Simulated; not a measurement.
All numbers below come from DFT PBE, scalar-relativistic, plane waves, PAW. Settings: cutoff 420 eV, Γ-centred meshes spaced at most about 0.3 Å⁻¹ (2π included), Gaussian smearing. No spin polarisation in the final relaxations.

Temperature and zero-point effects are left out.

Two relaxed structures of Al3InSb4:

A.

```cif
data_structure
_symmetry_space_group_name_H-M 'P3m1'
_symmetry_Int_Tables_number 156
_cell_length_a 4.4571
_cell_length_b 4.4571
_cell_length_c 14.7036
_cell_angle_alpha 90.000
_cell_angle_beta 90.000
_cell_angle_gamma 120.000
_cell_volume 252.97
loop_
_atom_site_label
_atom_site_type_symbol
_atom_site_symmetry_multiplicity
_atom_site_Wyckoff_symbol
_atom_site_fract_x
_atom_site_fract_y
_atom_site_fract_z
_atom_site_occupancy
Al1 Al 1 c 0.66667 0.33333 0.25579 1
Al2 Al 1 c 0.66667 0.33333 0.74399 1
Al3 Al 1 b 0.33333 0.66667 0.50018 1
In1 In 1 b 0.33333 0.66667 0.00192 1
Sb1 Sb 1 c 0.66667 0.33333 0.44015 1
Sb2 Sb 1 c 0.66667 0.33333 0.92716 1
Sb3 Sb 1 b 0.33333 0.66667 0.19662 1
Sb4 Sb 1 b 0.33333 0.66667 0.68439 1
```

B.

```cif
data_structure
_symmetry_space_group_name_H-M 'I-42m'
_symmetry_Int_Tables_number 121
_cell_length_a 6.3222
_cell_length_b 6.3222
_cell_length_c 12.6336
_cell_angle_alpha 90.000
_cell_angle_beta 90.000
_cell_angle_gamma 90.000
_cell_volume 504.97
loop_
_atom_site_label
_atom_site_type_symbol
_atom_site_symmetry_multiplicity
_atom_site_Wyckoff_symbol
_atom_site_fract_x
_atom_site_fract_y
_atom_site_fract_z
_atom_site_occupancy
Al1 Al 2 b 0.50000 0.50000 0.00000 1
Al2 Al 4 d 0.50000 0.00000 0.25000 1
In1 In 2 a 0.00000 0.00000 0.00000 1
Sb1 Sb 8 i 0.73903 0.73903 0.12940 1
```

Question: Which form is favoured at zero pressure, and by what margin per atom?

Answer: B is lower, by 18 meV/atom. A has Al and In ordered on wurtzite sites, space group P3m1 (No. 156), 31.6 Å³/atom and a gap of 0.54 eV on its mesh; B has Al and In ordered on zinc blende sites, space group I-42m (No. 121), 31.6 Å³/atom and a gap of 0.79 eV. In A, around Al on its first site lie 4 Sb at 2.71–2.72 Å; In is surrounded by 4 Sb at 2.80–2.86 Å; around Sb on its first site lie 4 Al at 2.71–2.72 Å; 5 more sites not described. In B, Al on a site of symmetry -42m is surrounded by 4 Sb at 2.69 Å; In has 4 Sb at 2.85 Å; Sb is surrounded by 3 Al at 2.69–2.71 Å and 1 In at 2.85 Å; 1 more site not described. Both come from invented guesses.

Spin–orbit coupling, which can matter for Sb, is left out. Kohn–Sham gaps at this level usually fall short of measured ones. The missing spin–orbit coupling can work the other way here. With atoms moved at random, I-42m came back. Other cells relaxed within their symmetry can be saddle points.

Cost: of two of the runs behind this (PBE cell relaxation; inputs of 8 atoms), the shorter took 59 s of wall time and the longer 2.2 min, on one thread of AMD EPYC 9R45 (Zen 5). Launch command: `dft run input.yaml --threads 1 --pin off --max-ram 2560MiB --backend cpu --events-out ev --progress --plain --runs-dir out`. The hosts were shared with other jobs. The program was a development build.
